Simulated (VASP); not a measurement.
# PbSe (Fm-3m) in VASP: relaxation of cell and atoms with PBEsol

Aim: the relaxation of cell and atoms of PbSe with PBEsol.

All numbers are computed with VASP 6.6.1; they aren't measurements. Logs are shortened: lines on timing, memory, paths and dates and some standing lists are left out, and cuts for length are marked.

**1. The structure**

Symmetry: Fm-3m, No. 225, cubic system. The conventional cell has a = 6.104 Å, b = 6.104 Å, c = 6.104 Å, α = 90.00°, β = 90.00°, γ = 90.00°. Around Se (site symmetry m-3m) lie 6 Pb at 3.05 Å. Pb (site symmetry m-3m) is surrounded by 6 Se at 3.05 Å.

The cell was built by a generator and needn't be a form met in nature.

**2. Relaxation of cell and atoms, PBEsol**

File INCAR:

```
SYSTEM = PbSe
PREC = Accurate
ENCUT = 600
EDIFF = 1E-7
ISMEAR = 0
SIGMA = 0.03
LREAL = .False.
LASPH = .True.
NELM = 80
ALGO = Normal
ISIF = 3
LWAVE = .False.
LCHARG = .False.
GGA = PS
IBRION = 2
NSW = 90
EDIFFG = -0.005
```

File KPOINTS:

```
regular mesh
0
Gamma
  8 8 8
  0 0 0
```

File POSCAR:

```
PbSe                                    
1.0
    0.0000000000      3.0519897477      3.0519897477
    3.0519897477      0.0000000000      3.0519897477
    3.0519897477      3.0519897477      0.0000000000
  Se              Pb            
     1     1
Direct
     0.5000000000000000    0.5000000000000000    0.5000000000000000
     0.0000000000000000    0.0000000000000000    0.0000000000000000
```

Potentials or basis: VASP PAW PBE potentials, release 64 (Se, Pb_d).

Started as:

```console
$ cat potpaw_PBE.64/Se/POTCAR potpaw_PBE.64/Pb_d/POTCAR > POTCAR
$ mpirun -np 1 vasp_std > vasp.out
```

OUTCAR:

```text
SYSTEM = PbSe
   PREC = Accurate
   ENCUT = 600
   EDIFF = 1E-7
   ISMEAR = 0
   LREAL = .False.
   LASPH = .True.
   NELM = 80
   ISIF = 3
   GGA = PS
   IBRION = 2
   NSW = 90
   EDIFFG = -0.005

 ion  position               nearest neighbor table
   1  0.500  0.500  0.500-   2 3.05   2 3.05   2 3.05   2 3.05   2 3.05   2 3.05
   2  0.000  0.000  0.000-   1 3.05   1 3.05   1 3.05   1 3.05   1 3.05   1 3.05

  LATTYP: Found a face centered cubic cell.
 ALAT       =     6.1039794954

  Lattice vectors:

 A1 = (   0.0000000000,   3.0519897477,   3.0519897477)
 A2 = (   3.0519897477,   0.0000000000,   3.0519897477)
 A3 = (   3.0519897477,   3.0519897477,   0.0000000000)

Analysis of symmetry for initial positions (statically):
=====================================================================
 Subroutine PRICEL returns:
 Original cell was already a primitive cell.

 Routine SETGRP: Setting up the symmetry group for a
 face centered cubic supercell.

 Subroutine GETGRP returns: Found 48 space group operations
 (whereof 48 operations were pure point group operations)
 out of a pool of 48 trial point group operations.

The static configuration has the point symmetry O_h .

Analysis of symmetry for dynamics (positions and initial velocities):
=====================================================================
 Subroutine PRICEL returns:
 Original cell was already a primitive cell.

 Routine SETGRP: Setting up the symmetry group for a
 face centered cubic supercell.

 Subroutine GETGRP returns: Found 48 space group operations
 (whereof 48 operations were pure point group operations)
 out of a pool of 48 trial point group operations.

The dynamic configuration has the point symmetry O_h .

 Subroutine INISYM returns: Found 48 space group operations
 (whereof 48 operations are pure point group operations),
 and found     1 'primitive' translations

----------------------------------------------------------------------------------------

                                     Primitive cell

  volume of cell :      56.8564

  direct lattice vectors                    reciprocal lattice vectors
     0.000000000  3.051989748  3.051989748    -0.163827549  0.163827549  0.163827549
     3.051989748  0.000000000  3.051989748     0.163827549 -0.163827549  0.163827549
     3.051989748  3.051989748  0.000000000     0.163827549  0.163827549 -0.163827549

  length of vectors
     4.316165293  4.316165293  4.316165293     0.283757639  0.283757639  0.283757639

  position of ions in fractional coordinates (direct lattice)
     0.500000000  0.500000000  0.500000000
     0.000000000  0.000000000  0.000000000

  ion indices of the primitive-cell ions
   primitive index   ion index
                 1           1
                 2           2

----------------------------------------------------------------------------------------

 KPOINTS: regular mesh

Automatic generation of k-mesh.
 Grid dimensions read from file:
 generate k-points for:    8    8    8

 Generating k-lattice:

  Cartesian coordinates                     Fractional coordinates (reciprocal lattice)
    -0.020478444  0.020478444  0.020478444     0.125000000  0.000000000  0.000000000
     0.020478444 -0.020478444  0.020478444     0.000000000  0.125000000  0.000000000
     0.020478444  0.020478444 -0.020478444     0.000000000  0.000000000  0.125000000

  Length of vectors
     0.035469705  0.035469705  0.035469705

  Shift w.r.t. Gamma in fractional coordinates (k-lattice)
     0.000000000  0.000000000  0.000000000

 Subroutine IBZKPT returns following result:
 ===========================================

 Found     29 irreducible k-points:

 Following reciprocal coordinates:
            Coordinates               Weight
  0.000000  0.000000  0.000000      1.000000
  0.125000  0.000000  0.000000      8.000000
  0.250000  0.000000  0.000000      8.000000
  0.375000  0.000000  0.000000      8.000000
  0.500000  0.000000  0.000000      4.000000
  0.125000  0.125000  0.000000      6.000000
[... 16 lines left out ...]
  0.500000  0.250000  0.125000     48.000000
 -0.375000  0.250000  0.125000     24.000000
 [... further k-points ...]
   k-points           NKPTS =     29   k-points in BZ     NKDIM =     29   number of bands    NBANDS=     14
   number of dos      NEDOS =    301   number of ions     NIONS =      2
   total plane-waves  NPLWV =  46656
   dimension x,y,z NGX =    36 NGY =   36 NGZ =   36
   dimension x,y,z NGXF=    72 NGYF=   72 NGZF=   72
   ions per type =               1   1
   NGX,Y,Z   is equivalent  to a cutoff of  13.87, 13.87, 13.87 a.u.
   NGXF,Y,Z  is equivalent  to a cutoff of  27.73, 27.73, 27.73 a.u.
 SYSTEM =  PbSe
   PREC   = accura    normal or accurate (medium, high low for compatibility)
   ISTART =      0    job   : 0-new  1-cont  2-samecut
   ICHARG =      2    charge: 1-file 2-atom 10-const
   ISPIN  =      1    spin polarized calculation?
   LNONCOLLINEAR =      F non collinear calculations
   LSORBIT =      F    spin-orbit coupling
   LASPH  =      T    aspherical Exc in radial PAW
   ENCUT  =  600.0 eV  44.10 Ry    6.64 a.u.   8.62  8.62  8.62*2*pi/ulx,y,z
   NELM   =     80;   NELMIN=  2; NELMDL= -5     # of ELM steps
   EDIFF  = 0.1E-06   stopping-criterion for ELM
   LREAL  =      F    real-space projection
   EDIFFG = -.5E-02   stopping-criterion for IOM
   NSW    =     90    number of steps for IOM
   IBRION =      2    ionic relax: 0-MD 1-quasi-New 2-CG
   NFREE  =      1    steps in history (QN), initial steepest desc. (CG)
   ISIF   =      3    stress and relaxation
   ISYM   =      2    0-nonsym 1-usesym 2-fastsym
   POTIM  = 0.5000    time-step for ionic-motion
   TEBEG  =    0.0;   TEEND  =   0.0 temperature during run
   PSTRESS=    0.0 pullay stress
   NELECT =      20.0000    total number of electrons
   NUPDOWN=      -1.0000    fix difference up-down
   EMIN   =  10.00;   EMAX   =-10.00  energy-range for DOS
   EFERMI =   0.00;   METHOD = LEGACY
   ISMEAR =     0;   SIGMA  =   0.03  broadening in eV -4-tet -1-fermi 0-gaus
   EFERMI_NEDOS =   21; number of points for ismear=-14 and -15
   IALGO  =     38    algorithm
   IMIX   =      4    mixing-type and parameters
     AMIX     =   0.40;   BMIX     =  1.00
     AMIX_MAG =   1.60;   BMIX_MAG =  1.00
  volume/ion in A,a.u.               =      28.43       191.84
  Fermi-wavevector in a.u.,A,eV,Ry     =   1.155647  2.183856 18.170844  1.335519
  Thomas-Fermi vector in A             =   2.292274
   LORBIT       =      0    0 simple, 1 ext, 2 COOP (PROOUT), +10 PAW based schemes
   GGA     = PS    functional components
   LHFCALC =     F    Hartree Fock is set to
   AEXX    =    0.0000 exact exchange contribution
   IVDW    =     0    specifies the selected vdW correction
   LEPSILON=     F    determine dielectric tensor
   LRPA    =     F    only Hartree local field effects (RPA)
 conjugate gradient relaxation of ions
 non-spin polarized calculation
 Gauss-broadening in eV      SIGMA  =   0.03
  energy-cutoff  :      600.00
  volume of cell :       56.86
 maximum number of plane-waves:      1924
 NGX is ok and might be reduce to    36
   NGX = 17   NGY = 17   NGZ = 17

 number of electron      20.0000000 magnetization

 Free energy of the ion-electron system (eV)
  ---------------------------------------------------
  ext. energy  EPLUGINS =         0.00000000
  ---------------------------------------------------
  free energy    TOTEN  =        -8.91775904 eV

  energy without entropy =       -8.91775898  energy(sigma->0) =       -8.91775901

 E-fermi :   5.1099     XC(G=0):  -9.7582

 val. band max:        5.0229427623   @ k =   0.5000   0.0000   0.0000
 cond. band min:       5.1968788133   @ k =   0.5000   0.0000   0.0000
 fundamental gap:      0.1739360510
 Fermi energy:         5.1099107818

 k-point     1 :       0.0000    0.0000    0.0000
  band No.  band energies     occupation
      1     -11.7441      2.00000
      2     -11.7441      2.00000
      3     -11.7441      2.00000
      4     -11.7429      2.00000
      5     -11.7429      2.00000
      6      -8.6631      2.00000
      7      -1.3019      2.00000
      8       3.1070      2.00000
      9       3.1070      2.00000
     10       3.1070      2.00000
     11       9.7119      0.00000
     12       9.7119      0.00000
     13       9.7119      0.00000
     14      11.4461      0.00000

 k-point     2 :       0.1250    0.0000    0.0000
  band No.  band energies     occupation
      1     -11.7470      2.00000
      2     -11.7470      2.00000
      3     -11.7435      2.00000
      4     -11.7388      2.00000
      5     -11.7388      2.00000
      6      -8.5421      2.00000
      7      -1.7071      2.00000
      8       3.1486      2.00000
      9       3.1486      2.00000
     10       3.3886      2.00000
     11       8.6162      0.00000
     12       9.0221      0.00000
     13       9.0221      0.00000
     14      11.2350      0.00000

 k-point     3 :       0.2500    0.0000    0.0000
  band No.  band energies     occupation
      1     -11.7561      2.00000
      2     -11.7561      2.00000
      3     -11.7424      2.00000
      4     -11.7264      2.00000
      5     -11.7264      2.00000
      6      -8.2089      2.00000
      7      -2.5996      2.00000
      8       3.2707      2.00000
      9       3.2707      2.00000
     10       3.9469      2.00000
     11       7.1104      0.00000
     12       7.8829      0.00000
     13       7.8829      0.00000
     14      11.4173      0.00000
[... 324 lines left out ...]
 k-point    23 :       0.5000    0.2500    0.1250
  band No.  band energies     occupation
      1     -11.7994      2.00000
      2     -11.7524      2.00000
      3     -11.7399      2.00000
      4     -11.7186      2.00000
      5     -11.7104      2.00000
      6      -7.5473      2.00000
      7      -3.2897      2.00000
      8       1.7015      2.00000
      9       2.4696      2.00000
     10       3.9632      2.00000
     11       6.6645      0.00000
     12       8.1208      0.00000
     13       9.1823      0.00000
     14      11.5757      0.00000

 k-point    24 :      -0.3750    0.2500    0.1250
  band No.  band energies     occupation
      1     -11.8043      2.00000
      2     -11.7558      2.00000
      3     -11.7331      2.00000
      4     -11.7223      2.00000
      5     -11.7064      2.00000
      6      -7.3629      2.00000
      7      -3.5315      2.00000
      8       1.6914      2.00000
      9       2.0802      2.00000
     10       4.1834      2.00000
     11       6.3316      0.00000
     12       8.4111      0.00000
     13       9.1060      0.00000
     14      12.5378      0.00000

 [... further k-points ...]

------------------------ aborting loop because EDIFF is reached ----------------------------------------

  FORCE on cell =-STRESS in cart. coord.  units (eV):
  Direction    XX          YY          ZZ          XY          YZ          ZX
  --------------------------------------------------------------------------------------
  -------------------------------------------------------------------------------------
  Total       -0.0010996     -0.0010996     -0.0010996      0.0000000     -0.0000000      0.0000000
  in kB       -0.0309863     -0.0309863     -0.0309863      0.0000000     -0.0000000      0.0000000
  external PRESSURE =      -0.0309863 kB  Pullay stress =       0.0000000 kB

 VOLUME and BASIS-vectors are now :
 -----------------------------------------------------------------------------
  energy-cutoff  :      600.00
  volume of cell :       56.86
      direct lattice vectors                 reciprocal lattice vectors
     0.000000000  3.051989748  3.051989748    -0.163827549  0.163827549  0.163827549
     3.051989748  0.000000000  3.051989748     0.163827549 -0.163827549  0.163827549
     3.051989748  3.051989748  0.000000000     0.163827549  0.163827549 -0.163827549

 POSITION                                       TOTAL-FORCE (eV/Angst)
 -----------------------------------------------------------------------------------
      3.05199      3.05199      3.05199         0.000000      0.000000     -0.000000
      0.00000      0.00000      0.00000         0.000000      0.000000      0.000000
 -----------------------------------------------------------------------------------
    total drift:                               -0.000000      0.000000      0.000000

  FREE ENERGIE OF THE ION-ELECTRON SYSTEM (eV)
  ---------------------------------------------------
  free  energy   TOTEN  =        -8.9177590360 eV

  energy  without entropy=       -8.9177589768  energy(sigma->0) =       -8.91775901

 reached required accuracy - stopping structural energy minimisation
```

Run time: 11 s. Hardware: 1 thread of Intel Xeon 6975P-C (Granite Rapids), shared host; peak memory 0.21 GiB.

What came out:

* Free energy: -8.9178 eV
* Pressure after relaxing: 0.0 GPa
* Band gap on the k mesh: 0.17 eV, direct

Final structure:
```
Se Pb
1.0
     0.00000    3.05199    3.05199
     3.05199    0.00000    3.05199
     3.05199    3.05199    0.00000
Se Pb
1 1
Direct
  0.50000 0.50000 0.50000
  0.00000 0.00000 0.00000
```

Caveat: the relaxation stopped at its first step, so nothing moved; the PAW data sets were made with another functional, which shifts forces and pressure a little; spin-orbit coupling is left out, which as a rule narrows the gap of such compounds by several tenths of an eV. A k mesh can miss the band edges.
